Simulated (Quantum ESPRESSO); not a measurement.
Runs of Quantum ESPRESSO 7.5 on NdS. The structure is cubic, space group Pm-3m (No. 221). The conventional cell has a = 3.395 Å, b = 3.395 Å, c = 3.395 Å, α = 90.00°, β = 90.00°, γ = 90.00°. Nd (site symmetry m-3m) has 8 S at 2.94 Å as nearest neighbours. S (site symmetry m-3m) has 8 Nd at 2.94 Å as nearest neighbours. The cell comes from a database or a generator and needn't be the stable form of this composition.

| task | spin | U | fixed moment (μB) | smearing | magnetic state asked for | moments locked | mixing beta | dos occupations | startingwfc | other keys | gap on the mesh (eV) | pressure (GPa) | moment (μB) |
| --- | --- | --- | --- | --- | --- | --- | --- | --- | --- | --- | --- | --- | --- |
| single point | collinear, ferromagnetic start | Nd f U = 4 eV | - | gaussian 0.05 eV | free | none | 0.3 | - | - | - | none | 14.9 | 3.85 |
| projected density of states | collinear, zero start | Nd f U = 4 eV | 0.0 | gaussian 0.05 eV | nm_spin | total | 0.3 | tetrahedra_opt | - | - | - | 9.1 | 0.00 |
| single point | collinear, ferromagnetic start | Nd f U = 3 eV | - | gaussian 0.05 eV | free | none | 0.3 | - | - | - | none | (b) | 3.85 |
| single point | collinear, ferromagnetic start | Nd f U = 4 eV | 3.0 | tetrahedra_opt | fm | total | 0.1 | - | random | mixing_beta = 0.1; smearing = tetrahedra_opt; width = left out; … | - | 12.9 | 3.00 |
| single point | collinear, ferromagnetic start | Nd f U = 7 eV | - | gaussian 0.05 eV | free | none | 0.3 | - | - | - | none | 12.9 | 3.47 |
| projected density of states | off | Nd f U = 4 eV | - | gaussian 0.05 eV | nm | none | 0.3 | tetrahedra_opt | - | - | none | 8.1 | - |
| single point | collinear, ferromagnetic start | Nd f U = 1 eV | - | gaussian 0.05 eV | free | none | 0.3 | - | - | - | none | (a) | 3.41 |

Alike in all rows: level PBE+U; potentials or basis JTH 2.0 PBE; cell as given; k mesh 3 × 3 × 3; cutoff (eV) 680; the mesh is coarse, so values aren't converged.

Problem. Estimate the missing entries.

Solution. (a) 10.7; (b) 14.7.

Caveats: all runs use coarse meshes; the magnetic or orbital state may not be the lowest (some runs); spin-orbit coupling is left out, which moves the levels of the heavy elements (some runs); the total moment is fixed, so each spin has its own Fermi level (some runs); U without spin polarisation on a metal has little footing (some runs).

A k mesh can miss the band edges, and the runs leave out spin-orbit coupling on Nd.

A gap of «none» marks a metal or a gap under the smearing width.

Timing: 7 timed runs behind this (inputs of 2 atoms) needed 32 s to 3.1 min of wall time each (median 69 s), on one thread of Arm Neoverse V1. The hosts were shared with other jobs.
